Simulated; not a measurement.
Level of theory: DFT PBE, scalar-relativistic, plane waves, PAW. All cells share a 420 eV cutoff and Γ-centred k meshes spaced at most about 0.3 Å⁻¹ (about 0.25 or finer for metals, 2π included). No spin polarisation.

Temperature and zero-point effects are left out.

Question: Which of these relaxed structures of La₃NO₂ is the lowest in energy?
A.

```cif
data_structure
_symmetry_space_group_name_H-M 'P-3m1'
_symmetry_Int_Tables_number 164
_cell_length_a 3.6858
_cell_length_b 3.6858
_cell_length_c 9.0147
_cell_angle_alpha 90.000
_cell_angle_beta 90.000
_cell_angle_gamma 120.000
_cell_volume 106.06
loop_
_atom_site_label
_atom_site_type_symbol
_atom_site_symmetry_multiplicity
_atom_site_Wyckoff_symbol
_atom_site_fract_x
_atom_site_fract_y
_atom_site_fract_z
_atom_site_occupancy
La1 La 2 d 0.33333 0.66667 0.16322 1
La2 La 1 b 0.00000 0.00000 0.50000 1
N1 N 1 a 0.00000 0.00000 0.00000 1
O1 O 2 d 0.33333 0.66667 0.65758 1
```

B.

```cif
data_structure
_symmetry_space_group_name_H-M 'I4/mmm'
_symmetry_Int_Tables_number 139
_cell_length_a 3.6941
_cell_length_b 3.6941
_cell_length_c 15.5469
_cell_angle_alpha 90.000
_cell_angle_beta 90.000
_cell_angle_gamma 90.000
_cell_volume 212.15
loop_
_atom_site_label
_atom_site_type_symbol
_atom_site_symmetry_multiplicity
_atom_site_Wyckoff_symbol
_atom_site_fract_x
_atom_site_fract_y
_atom_site_fract_z
_atom_site_occupancy
La1 La 4 e 0.50000 0.50000 0.33537 1
La2 La 2 b 0.50000 0.50000 0.00000 1
N1 N 2 a 0.00000 0.00000 0.00000 1
O1 O 4 e 0.50000 0.50000 0.16592 1
```

Answer: A. The other, B, lies 12 meV/atom higher. Forms: A P-3m1; B I4/mmm. Counting N or O atoms around La (for each partner element, those within 1.25 times its shortest distance or 1.15 times the sum of covalent radii, where it is the nearest in units of that sum or under 1.3): A has La 6; B has La 6. Both come from invented guesses. The lowest form computed isn't among them: it has N and O ordered on rock salt sites, space group Immm (No. 71), 17.7 Å³/atom and lies 8 meV/atom below the best shown.

For metals, differences of a few meV/atom aren't resolved. Cells relaxed within their symmetry can be saddle points. Some candidate types were left out of the draw beforehand, so a known form may be missing.
